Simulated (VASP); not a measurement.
MgO, 10 atoms in the cell. The cell holds a slab with vacuum, 10 atoms: a = 2.973 Å, b = 2.973 Å, c = 23.409 Å, α = 90.00°, β = 90.00°, γ = 90.00°. The cell was built by a generator and needn't be a form met in nature.

```yaml
Program: VASP 6.6.1
Task: relaxation of the atoms
Functional: r2SCAN
Potentials_or_basis: VASP PAW PBE potentials, release 64 (Mg, O)
Cutoff: 520 eV
k_mesh: 14 × 14 × 1
Occupations: methfessel-paxton, width 0.2 eV
Spin: no spin polarisation
Further_INCAR_settings: ALGO = Normal; EDIFF = 1e-06; IBRION = 2; EDIFFG = -0.02; NSW = 60
```

Potentials or basis: VASP PAW PBE potentials, release 64 (Mg, O).

Launch:

```bash
$ cat potpaw_PBE.64/Mg/POTCAR potpaw_PBE.64/O/POTCAR > POTCAR
$ mpirun -np 4 vasp_std > vasp.out
```

Hardware: 4 MPI ranks on Intel(R) Xeon(R) Platinum 8375C CPU @ 2.90GHz (Ice Lake), on a shared host.

Task: How long does it take, and how much memory?

Result: Wall time 24 min on 4 MPI ranks on Intel(R) Xeon(R) Platinum 8375C CPU @ 2.90GHz (Ice Lake), on a shared host, peak memory 0.44 GiB a rank. Counts: scf iterations 119, k points 36, ion steps 6.
